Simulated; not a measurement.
Method: DFT PBE, scalar-relativistic, plane waves, PAW. Plane waves to 420 eV, an 8×8×8 mesh through Γ for the 8-atom cell and 0.02 eV Gaussian smearing; no spin polarisation.

Formation energies are uncorrected and count from the elements' standard states at the same level.

Question: Propose a candidate for a tetragonal semiconductor that holds Sn and 2 more elements, with a gap near 0.7 eV, a formation energy near −1.20 eV/atom and a density near 5.7 g/cm³, in a cell of 8 atoms.

Answer: Sn₃GeO₄, space group I4mm (No. 107). Sn on a site of symmetry 4mm has 4 O at 2.27 Å; around Sn on a site of symmetry 2mm lie 4 O at 2.24 Å; around Ge lie 4 O at 2.10 Å; O has 1 Ge at 2.10 Å, 3 Sn at 2.24–2.27 Å and 4 O at 2.64–2.74 Å.

```cif
data_structure
_symmetry_space_group_name_H-M 'I4mm'
_symmetry_Int_Tables_number 107
_cell_length_a 5.3824
_cell_length_b 5.3824
_cell_length_c 9.9589
_cell_angle_alpha 90.000
_cell_angle_beta 90.000
_cell_angle_gamma 90.000
_cell_volume 288.51
loop_
_atom_site_label
_atom_site_type_symbol
_atom_site_symmetry_multiplicity
_atom_site_Wyckoff_symbol
_atom_site_fract_x
_atom_site_fract_y
_atom_site_fract_z
_atom_site_occupancy
Sn1 Sn 2 a 0.50000 0.50000 0.12854 1
Sn2 Sn 4 b 0.50000 0.00000 0.36623 1
Ge1 Ge 2 a 0.00000 0.00000 0.14965 1
O1 O 8 c 0.75478 0.75478 0.24734 1
```

The volume per atom is 18.0 Å³ and the density is 5.7 g/cm³. The formation energy is −1.203 eV/atom and the gap on the 8×8×8 mesh of the 8-atom cell is 0.74 eV.

It was reached by relaxing an invented guess, and it needn't be the stable form of this composition. Other answers may fit too; this one was computed.

No dispersion correction is applied, so the spacing and binding between layers, chains or molecules are poorly described. Kohn–Sham gaps at this level usually fall short of measured ones. A structure relaxed within its symmetry needn't be a true minimum.

Wall time of the runs with 8 atoms in the input, where recorded: PBE single point, 22 s; PBE cell relaxation (2 runs), 2.2 to 6.4 min each. They ran on one thread of Intel Xeon at 2.5 GHz (Skylake/Cascade Lake). Launch command: `dft run input.yaml --threads 1 --pin off --max-ram 2560MiB --backend cpu --events-out ev --progress --plain --runs-dir out`. The times give a sense of scale, and aren't a controlled comparison. The hosts were shared with other jobs. The program was a development build.
